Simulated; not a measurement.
## Formation energy of NbO (CsCl-type structure)

Computed with an electronic-structure code (plane waves, PAW, 420 eV cutoff): PBEsol, scalar-relativistic, collinear spin, Γ-centred 12×12×12 mesh, 0.05 eV Gaussian smearing; PAW files: the program's generated set soft_2.

The start was a prototype's sites filled with these elements, not a measured cell.

It takes space group Pm-3m (No. 221, cubic). The conventional cell has a = 2.776 Å, b = 2.776 Å, c = 2.776 Å, α = 90.00°, β = 90.00°, γ = 90.00°. Nb (site symmetry m-3m) is surrounded by 8 O at 2.40 Å. Around O (site symmetry m-3m) lie 8 Nb at 2.40 Å. (Neighbours are counted to 15 % beyond the shortest distance.)

The elements were computed in their standard states (gases as isolated molecules) with the same datasets, cutoff and functional. Total energies depend on the potentials used, so only differences within one code and one set of settings carry meaning.

Energy of the relaxed cell (2 atoms, smearing extrapolated to zero): -5055.844 eV. Elements, in eV/atom: Nb -4495.453, O -558.283.

What is the formation energy?

[-5055.844 − (1 × -4495.453 + 1 × -558.283)] / 2 = -1.05 eV/atom, or -102 kJ per mole of atoms.

The value is for 0 K, without zero-point energy and without any correction for the binding of gas molecules. Uncorrected semilocal values for oxides, chalcogenides and halides often miss by tenths of an eV an atom. A negative value shows stability against the elements alone, not against other compounds or structures.

The calculation's cell holds 19 valence electrons, an odd number. Without magnetic order each band takes two, so one stays part-filled and the crystal must be a metal. (Only strong correlation, outside this picture, could make a Mott insulator of it.)

The starting moments died out; a magnetic state reached from other starts isn't excluded. A displaced or strained copy of the relaxed cell lay 2.5 meV/atom lower, so the structure isn't a true minimum at this level, unless the mesh, which matters in a metal, makes it so.

Timing: of two timed runs behind this (inputs of 2 atoms), the shorter took 12 s of wall time and the longer 18 s, on 4 threads of Intel Xeon at 2.5 GHz (Skylake/Cascade Lake). For example: PBEsol single point, 18 s. Launch command: `dft run input.yaml --threads 4 --pin off --max-ram 4096MiB --backend cpu --events-out ev --progress --plain --runs-dir out`. The hosts were shared, so the times are rough. The program was a development build.
